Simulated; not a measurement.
# AlAs: the cost of one run

Program: an electronic-structure code through its Python package. The levels of theory stand in the script. These are calculated values, not measurements.

### 1 The system

Symmetry: P6_3mc, No. 186, hexagonal system. The conventional cell has a = 4.002 Å, b = 4.002 Å, c = 6.578 Å, α = 90.00°, β = 90.00°, γ = 120.00°. Al (site symmetry 3m) has 4 As at 2.45 to 2.46 Å as nearest neighbours. As (site symmetry 3m) is surrounded by 4 Al at 2.45 to 2.46 Å.

The script holds or builds the structure itself.

### 2 The code

soc_alas.py

```python
'''Levels of AlAs without and with spin-orbit coupling.'''

import dft

system = (
    dft.Lattice.from_parameters(4.002394, 4.002394, 6.577805, alpha=90.0, beta=90.0, gamma=120.0)
    .atom('Al', (1 / 3, 2 / 3, 0.00068))
    .atom('Al', (2 / 3, 1 / 3, 0.50068))
    .atom('As', (1 / 3, 2 / 3, 0.37532))
    .atom('As', (2 / 3, 1 / 3, 0.87532))
)

model = (
    system.calculation()
    .occupations('gaussian', width=0.02)
    .scf(tolerance=1e-08, lower_state_search='standard')
    .accuracy('medium')
    .functional(dft.Functional.LDA)
    .mixing('broyden', ndim=6, beta=0.2)
    .kpoints(spacing=0.29)
    .band_table()
)
for label, variant in (('scalar-relativistic', model), ('spin-orbit', model.spin(soc=True))):
    r = variant.run().report
    zero = r['band_edges_ev'][0] if r.get('band_edges_ev') else r['fermi_energy_ev']
    near = [round(e - zero, 3) for e in r['eigenvalues_ev'][0] if abs(e - zero) < 3]
    print(label)
    print('  band edges (eV):', [round(e, 3) for e in r.get('band_edges_ev') or []] or 'none reported')
    print('  levels at k =', r['kpoints_frac'][0], 'within 3 eV of the zero:', near)
```

### 3 Running it

Command:

```
$ python soc_alas.py
```

**Question.** How long does this script take on 1 thread of Arm Neoverse V1, shared host, and how much memory does it need?

About 42 s, with a peak of 0.6 GiB.
